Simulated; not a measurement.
An input:

```yaml
crystal:
  lattice:
    - [2.8754378978, 0.0, 0.0]
    - [-1.4377189489, 2.4902022665, 0.0]
    - [0.0, 0.0, 9.4760196151]
  atoms:
    - { symbol: Pd, position: [1.0, 1.0, 0.0] }
    - { symbol: Pd, position: [1.0, 1.0, 0.5] }
    - { symbol: Pd, position: [0.3333333333, 0.6666666667, 0.25] }
    - { symbol: Pd, position: [0.6666666667, 0.3333333333, 0.75] }
hamiltonian:
  xc: revpbe
  pseudopotentials:
    kind: paw
    paw:
      Pd: "pseudopotentials/Pd.paw"
basis:
  ecutwfc: 420
  fft_grid_basis: typed
kpoints:
  mp_grid: { grid: [15, 15, 4], shift: [0, 0, 0] }
magnetization:
  spin_polarized: false
scf:
  occupations: { method: fermi_dirac, width: 0.1 }
  lower_state_search: "off"
output:
  stress: true
```

Output

```
Engine: dft, aarch64-unknown-linux-gnu
Pseudopotentials: kind: paw
Pseudopotential: Pd, paw, valence charge 18, recommended cutoff 420 eV (normal) 
Functional definition: revPBE
  parameter kappa = 1.245
  parameter beta = 0.06672455060314922
  exchange = pbe_x(kappa = kappa, mu = beta*pi^2/3)
  correlation = pbe_c(beta = beta)
Crystal: 4 atoms, lattice volume = 67.852 Å³
Basis set: ecut = 420 eV, 1315 PW (Γ)
Bands: 41, of which v1, the nominal top of the filled ones, is band 36 counted from 1 (35 counted from 0)
Symmetry: 24 space group operations
Space group: P63/mmc (ITA 194), of the structure as read, at distance tolerance 4.1e-5 Å
k-points: 81 of 900
Non-local potential: Pd, projectors of the file, l = 0: 2, l = 1: 2, l = 2: 2, l = 3: 1
PAW form: soft (Blöchl's): semilocal exchange-correlation on the pseudo side does not see the compensation charge
PAW frozen core: Pd, regenerated for the run's functional, and the local potential with it (the file was generated under x = pbe(κ = 0.804, μ = 0.2195149727645171), c = pbe(β = 0.06672455060314922))
PAW one-centre angular grid: Pd, 590 points (default); XC on 64 Gauss nodes
Initial density: superposition of atomic densities (neutral atoms: chi_scale 0, normalization atom), corrected by the library's trained network
Initial wavefunctions: pseudopotential atomic-orbital guess
Functional: x = revpbe(κ = 1.245, μ = 0.2195149727645171), c = pbe(β = 0.06672455060314922)
SCF iter   1: F=—  HF=-27913.321348 eV  |F-HF|=—  |Δ(HF+E_count)|=         —  Δρ=6.07e-3  dr2=1.98e-2  ethr=1.77e-3  ⟨swp⟩=5.2  Hψ=11587  notcnv=0
SCF iter   2: F=—  HF=-27913.320262 eV  |F-HF|=—  |Δ(HF+E_count)|=   1.09e-3  Δρ=2.70e-3  dr2=3.54e-3  ethr=2.75e-5  ⟨swp⟩=1.4  Hψ=4250  notcnv=0
SCF iter   3: F=—  HF=-27913.320468 eV  |F-HF|=—  |Δ(HF+E_count)|=   2.06e-4  Δρ=5.36e-4  dr2=2.05e-4  ethr=4.92e-6  ⟨swp⟩=2.3  Hψ=4546  notcnv=0
SCF iter   4: F=—  HF=-27913.320500 eV  |F-HF|=—  |Δ(HF+E_count)|=   3.23e-5  Δρ=1.15e-4  dr2=9.65e-6  ethr=2.85e-7  ⟨swp⟩=2.4  Hψ=4439  notcnv=0
SCF iter   5: F=—  HF=-27913.320493 eV  |F-HF|=—  |Δ(HF+E_count)|=   7.02e-6  Δρ=2.19e-5  dr2=7.28e-7  ethr=1.34e-8  ⟨swp⟩=2.4  Hψ=4766  notcnv=0
SCF iter   6: F=-27913.320493 eV  HF=-27913.320493 eV  |F-HF|=4.19e-9  |Δ(HF+E_count)|=   8.34e-9  Δρ=5.45e-6  dr2=2.16e-8  ethr=1.39e-10  ⟨swp⟩=4.0  Hψ=11163  notcnv=0
SCF 1 converged in 6 iterations: F = -27913.320493 eV  dr2 = 2.16e-8
SCF converged after 6 iterations
Free energy (F): -27913.320493 eV
Harris-Foulkes:  -27913.320493 eV  (|F-HF|=4.19e-9)
Internal energy: -27913.029984 eV  (E = F + TS)
E sigma→0 (E₀):  -27913.175239 eV
Entropy (-TS):   -0.290509 eV (-72.627 meV/atom)
Fermi energy:    16.467494 eV
--- Per-component energies (eV) ---
  E_band       = -754.918460
  E_kinetic    = 2046.157676
  E_local      = -7776.404052  (includes V_loc(G=0)·N_el)
  E_nonlocal   = 868.146401
  E_hartree    = 3131.792935
  E_xc         = -670.687693
  E_vxc        = -839.847556  (∫ρ·V_xc dr)
  E_paw        = -15023.089552  (= ΣΔE_a)
  E_vpaw       = -1316.562156  (= ΣTr[D̂ρ^β])
  E_aug_tail   = 0.000696  (compensation charges beyond the density's cutoff)
  E_ewald      = -10488.633747
  E_core_change = -0.312647  (= ΣΔE_core)
  E_smearing   = -0.290509  (= −TS)
  E_closure    = 0.000000  (closes the sum)
  Σ components = -27913.320493   (vs F -27913.320493, Δ=0.00e0)
--- Stress (GPa, compression-positive) ---
       -9.334080       0.000000      -0.000000
        0.000000      -9.334080       0.000000
       -0.000000       0.000000      -9.462491
  P = ⅓ Tr σ = -9.3769 GPa (-93.769 kbar)
```

Cost: the revPBE equation of state behind this (4 atoms in its input) took 4 s of wall time on 2 threads (processor not recorded). The program was a development build.
